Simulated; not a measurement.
**Settings compared: WBr6**

The input file (plane waves):

```yaml
crystal:
  lattice:
    - [3.194135, 5.532402, 0.0]
    - [-3.194135, 5.532402, 0.0]
    - [-3.194135, 1.84413, 5.834229]
  atoms:
    - { symbol: W, position: [0.0, 0.0, 0.0] }
    - { symbol: Br, position: [0.375, 0.84, 0.24] }
    - { symbol: Br, position: [0.785, 0.135, 0.24] }
    - { symbol: Br, position: [0.08, 0.545, 0.24] }
    - { symbol: Br, position: [0.625, 0.16, 0.76] }
    - { symbol: Br, position: [0.215, 0.865, 0.76] }
    - { symbol: Br, position: [0.92, 0.455, 0.76] }
  symmetry: { tolerance: 0.0003 }
kpoints:
  mp_grid: { grid: [4, 4, 4], shift: [0, 0, 0] }
magnetization:
  spin_polarized: false
scf:
  occupations: { method: gaussian, width: 0.0194 }
hamiltonian:
  pseudopotentials: { kind: paw }
  xc: r2scan
basis:
  ecutwfc: 500
output:
  forces: true
  stress: true
  eigenvalues: true
  write_density: true
  write_potential: true
  elf: true
  volumetric_format: npy
relax:
  max_steps: 40
  cell: {}
```

The command:

```bash
dft run input.yaml --threads 1 --pin off --max-ram 2560MiB --backend cpu --events-out ev --progress --plain --runs-dir out
```

Origin of the cell: a known structure type with other elements, at an estimated volume, so it need not be a known compound.

Output of this run (shortened):

```
SCF iter   1: F=—  HF=-27157.514619 eV  Δρ=6.55e-3  dr2=2.67e-1  dr2_τ=8.54e-2
SCF iter   2: F=—  HF=-27157.550244 eV  Δρ=3.62e-3  dr2=5.32e-2  dr2_τ=2.13e-2  defer=28
SCF iter   3: F=—  HF=-27157.546077 eV  Δρ=1.52e-3  dr2=3.89e-3  dr2_τ=1.97e-4  defer=28
SCF iter   4: F=—  HF=-27157.547406 eV  Δρ=2.49e-4  dr2=2.28e-4  dr2_τ=4.24e-5  defer=28
SCF iter   5: F=—  HF=-27157.547386 eV  Δρ=7.13e-5  dr2=1.44e-5  dr2_τ=4.22e-7  defer=28
SCF iter   6: F=—  HF=-27157.547282 eV  Δρ=1.11e-5  dr2=5.27e-7  dr2_τ=3.82e-8  defer=28
SCF iter   7: F=-27157.547282 eV  HF=-27157.547282 eV  Δρ=1.90e-6  dr2=1.73e-8  dr2_τ=1.36e-9
relax step   1: F+E_penalty+E_count = -27157.547282 eV  Δ(F+E_penalty+E_count) = +0.000e0 eV  max|allowed force component| = 2.205e0 eV/Å  Δτ_max = 0.0000 Å  P = +9.274 GPa  Ω = 206.196 Å³  ( […]
relax step   2: F+E_penalty+E_count = -27157.986301 eV  Δ(F+E_penalty+E_count) = -4.390e-1 eV  max|allowed force component| = 1.173e0 eV/Å  Δτ_max = 0.1902 Å  P = -3.906 GPa  Ω = 217.692 Å³ […]
relax step   3: F+E_penalty+E_count = -27158.362771 eV  Δ(F+E_penalty+E_count) = -3.765e-1 eV  max|allowed force component| = 2.679e-1 eV/Å  Δτ_max = 0.1036 Å  P = -1.163 GPa  Ω = 221.225 Å³ […]
relax step   4: F+E_penalty+E_count = -27158.388669 eV  Δ(F+E_penalty+E_count) = -2.590e-2 eV  max|allowed force component| = 6.659e-2 eV/Å  Δτ_max = 0.0434 Å  P = +0.271 GPa  Ω = 224.171 Å³ […]
relax step   5: F+E_penalty+E_count = -27158.391116 eV  Δ(F+E_penalty+E_count) = -2.446e-3 eV  max|allowed force component| = 1.079e-2 eV/Å  Δτ_max = 0.0231 Å  P = +0.039 GPa  Ω = 223.406 Å³ […]
relax step   6: F+E_penalty+E_count = -27158.391185 eV  Δ(F+E_penalty+E_count) = -6.922e-5 eV  max|allowed force component| = 4.664e-4 eV/Å  Δτ_max = 0.0031 Å  P = +0.000 GPa  Ω = 223.354 Å³ […]
relax step   7: F+E_penalty+E_count = -27158.394283 eV  Δ(F+E_penalty+E_count) = -3.098e-3 eV  max|allowed force component| = 4.299e-4 eV/Å  Δτ_max = 0.0000 Å  P = +0.004 GPa  Ω = 223.354 Å³  stress off target by 4.50e-3 GPa […]
SCF 7 converged in 6 iterations: F = -27158.394283 eV  dr2 = 1.73e-11
basis re-selected at this cell: Δ(F+E_penalty+E_count) = -3.098e-3 eV, ΔP = +0.004 GPa vs the last step (what re-selecting the basis moved, of the pressure what is left beyond the Pulay corre […]
SCF converged after 6 iterations
Free energy (F): -27158.394283 eV
Harris-Foulkes:  -27158.394283 eV  (|F-HF|=7.28e-12)
Internal energy: -27158.394283 eV  (E = F + TS)
E sigma→0 (E₀):  -27158.394283 eV
Fermi energy:    2.792637 eV
--- Per-component energies (eV) ---
  E_band       = -513.851475
  E_kinetic    = 1244.850165
  E_local      = -3418.096879  (includes V_loc(G=0)·N_el)
  E_nonlocal   = 419.750821
  E_hartree    = 1163.068727
  E_xc         = -1746.918424
  E_vxc        = -937.481221  (∫ρ·V_xc dr)
  E_paw        = -22214.003714  (= ΣΔE_a)
  E_vpaw       = -196.597465  (= ΣTr[D̂ρ^β])
  E_aug_tail   = -0.000054  (compensation charges beyond the density's cutoff)
  E_vtau       = 47.585867  (kinetic-family band-sum trace: ∫τ·v_τ [+ j·A + Jᵃ·Aᵃ] dr)
  E_ewald      = -2605.507814
  E_core_change = -1.537111  (= ΣΔE_core)
  E_smearing   = -0.000000  (= −TS)
  Σ components = -27158.394283   (vs F -27158.394283, Δ=0.00e0)
--- Forces (eV/Å), atoms counted from 1 ---
  atom   1  W      0.000000     0.000000     0.000000
  atom   2  Br     0.000323    -0.000300     0.000266
  atom   3  Br     0.000098     0.000430     0.000266
  atom   4  Br    -0.000421    -0.000130     0.000266
  atom   5  Br    -0.000323     0.000300    -0.000266
  atom   6  Br    -0.000098    -0.000430    -0.000266
  atom   7  Br     0.000421     0.000130    -0.000266
  max |Σ_I F_I| component: 8.16e-18 eV/Å
--- Stress (GPa, compression-positive) ---
        0.004503       0.000000       0.000000
       -0.000000       0.004503       0.000000
       -0.000000       0.000000       0.002308
  P = ⅓ Tr σ = 0.0038 GPa (0.038 kbar)
--- Relaxed structure (6 steps of the walk, 6 accepted, 1 SCFs on fresh bases) ---
  F+E_penalty+E_count = -27158.394283 eV   max|allowed force component| = 4.299e-4 eV/Å   (the final SCF, on the basis selected at the relaxed cell)
  cell:  # Å, volume = 223.3538 Å³
    - [3.284127, 5.688275, 1.949e-6]
    - [-3.284127, 5.688275, 1.949e-6]
    - [-3.284127, 1.896090, 5.978094]
  atoms:
    - { symbol: W, position: [-2.400e-19, 1.316e-18, 0.0] }
    - { symbol: Br, position: [0.382575, 0.846922, 0.237449] }
    - { symbol: Br, position: [0.770503, 0.145126, 0.237449] }
    - { symbol: Br, position: [0.084371, 0.533053, 0.237449] }
    - { symbol: Br, position: [0.617425, 0.153078, 0.762551] }
    - { symbol: Br, position: [0.229497, 0.854874, 0.762551] }
    - { symbol: Br, position: [0.915629, 0.466947, 0.762551] }
```

The same input was run again with these changes:

1. `hamiltonian.hubbard` default → { sites: [{ species: W, l: d, u_eff: 2.0 }], double_counting: fll }
2. `basis.ecutrho_ratio` default → 8
3. `kpoints.mp_grid.grid` [4, 4, 4] → [1, 1, 1]
4. `scf.convergence.dr2_threshold` default → 1.0e-11

| run | end | SCF iterations | volume (Å³/atom) | max force component (eV/Å) | moment (μB) | ΔE(σ→0) (meV/atom) |
| --- | --- | --- | --- | --- | --- | --- |
| base | converged | 45 | 31.91 | 0.000 | – | 0 |
| 1 | converged | 41 | 32.07 | 0.008 | – | – |
| 2 | converged | 45 | 31.91 | 0.000 | – | 0.00 |
| 3 | converged | 194 | 52.91 | 0.005 | – | 77.31 |
| 4 | converged | 65 | 31.91 | 0.000 | – | 0.00 |

Energies are compared only where functional, datasets, charge and starting cell are the same.

Run 3 relaxed to another structure than the base run, so its differences aren't those of the setting alone.

Not properties of the system: run 3 (too coarse or loose: `kpoints.mp_grid.grid` = [1, 1, 1]).

Caveats of the base run: no spin-orbit coupling, though heavy elements are present; the relaxation held the start's symmetry, so the end may be a saddle point.

Run 3: no dispersion correction, so spacings can come out too large where layers or molecules are weakly bound.

Time of the base run: 69 s of wall time on 1 CPU thread(s) of a shared host, from the program's own first density.
